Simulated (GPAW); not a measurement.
A calculation with GPAW 26.7.0 of YN (native input, Cartesian positions):

File run.py:

```python
from ase.io import read
from gpaw import PW
from gpaw.dft import DFT

atoms = read('YN.xyz')

dft = DFT(atoms,
          mode=PW(800),
          xc='PBE',
          kpts={'size': (9, 9, 9), 'gamma': True},
          occupations={'name': 'fermi-dirac', 'width': 0.05},
          nbands=18,
          convergence={'density': 1e-05, 'energy': 1e-05},
          maxiter=150,
          txt='gpaw.txt')
print(f'Energy: {dft.calculate_energy():.6f} eV')
print('Forces (eV/A):')
print(dft.calculate_forces().round(4))
print('Stress (eV/A^3):', dft.calculate_stress().round(6))
dft.write_gpw_file('gs.gpw')
```

File YN.xyz:

```xyz
2
Lattice="3.3548887643 0.0000000000 0.0000000000 -1.6774443822 2.9054188968 0.0000000000 0.0000000000 0.0000000000 3.0527200000" Properties=species:S:1:pos:R:3 pbc="T T T"
Y      1.6774611566      0.9684632809      0.0000000000
N      0.0000167746      1.9369362464      1.5263600000
```

Potentials or basis: GPAW PAW data sets (gpaw-data 1.2.1), pw.

Launch:

```sh
$ OMP_NUM_THREADS=1 python run.py
```

The cell was built by a generator and needn't be a form met in nature.

Problem. Write the same calculation in another form: ASE script, structure typed inline.

Solution. As run:

run.py

```python
from ase import Atoms
from ase.dft.bandgap import bandgap
from ase.io import write
from ase.units import Bohr, GPa
from gpaw import GPAW, PW
from gpaw.elf import elf_from_dft_calculation

atoms = Atoms(['Y', 'N'],
              cell=[[3.3548887643, 0.0, 0.0],
                    [-1.6774443822, 2.9054188968, 0.0],
                    [0.0, 0.0, 3.05272]],
              scaled_positions=[[0.66667, 0.33333, 0.0],
                                [0.3333366667, 0.6666633333, 0.5]],
              pbc=True)

calc = GPAW(mode=PW(800),
            xc='PBE',
            kpts={'size': (9, 9, 9), 'gamma': True},
            occupations={'name': 'fermi-dirac', 'width': 0.05},
            nbands=18,
            convergence={'density': 1e-05, 'energy': 1e-05},
            maxiter=150,
            txt='gpaw.txt')
atoms.calc = calc
energy = atoms.get_potential_energy()
forces = atoms.get_forces()
stress = atoms.get_stress()
calc.write('gs.gpw')
write('result.traj', atoms)
print(f'Energy: {energy:.6f} eV')
print('Forces (eV/A):')
print(forces.round(4))
print('Stress (GPa):', (stress / GPa).round(3))
print('Fermi level:', round(calc.get_fermi_level(), 4), 'eV')
print(f'Gap: {bandgap(calc)[0]:.4f} eV, direct: {bandgap(calc, direct=True)[0]:.4f} eV')

# fields on the real-space grid
write('density.cube', atoms, data=calc.get_pseudo_density() * Bohr**3)
write('potential.cube', atoms, data=calc.get_electrostatic_potential())
write('elf.cube', atoms, data=elf_from_dft_calculation(calc).data)
```

Potentials or basis: GPAW PAW data sets (gpaw-data 1.2.1), pw.

The run is started by

```sh
$ OMP_NUM_THREADS=1 python run.py
```

Both were run:

|  | native input, Cartesian positions | ASE script, structure typed inline |
| --- | --- | --- |
| Pressure | -1.1 GPa | -1.1 GPa |
| Band gap on the k mesh | 0.10 eV, direct | 0.10 eV, direct |

Keys that steer only the numerical path or the files written may differ.

Caveat: an odd mesh through Γ misses points on the zone boundary, where band edges often lie.

Cost: of two timed runs behind this (PBE single point; inputs of 2 atoms), the shorter took 65 s of wall time and the longer 66 s, on one thread of Arm Neoverse V1. The hosts were shared with other jobs, which can slow a run.
